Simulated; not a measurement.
Equation of state of cadmium, fcc

All numbers below come from DFT, PBE, plane waves (420 eV) with PAW, scalar-relativistic.

The cell is scaled uniformly from the relaxed one, with fractional coordinates and shape fixed. Energies are extrapolated to zero smearing, pressures are those at the given smearing. Magnetic state: spin not included.

```csv
V (Å³/atom),E − E₀ (meV/atom),P (GPa)
20.146,54.2,7.61
21.062,20.8,4.29
21.977,4.1,1.77
22.893,0.1,-0.14
23.809,5.5,-1.57
24.725,17.9,-2.63
25.640,35.4,-3.41
```

(1) Fit a third-order Birch-Murnaghan equation.

## Answers

(1) V₀ = 22.79 Å³/atom, B₀ = 42 GPa, B₀′ = 6.2.

Timing: 7 timed runs behind this (PBE equation of state) took 7.8 to 9.7 s of wall time each (median 8.5 s), on one thread (processor not recorded). The program was a development build.
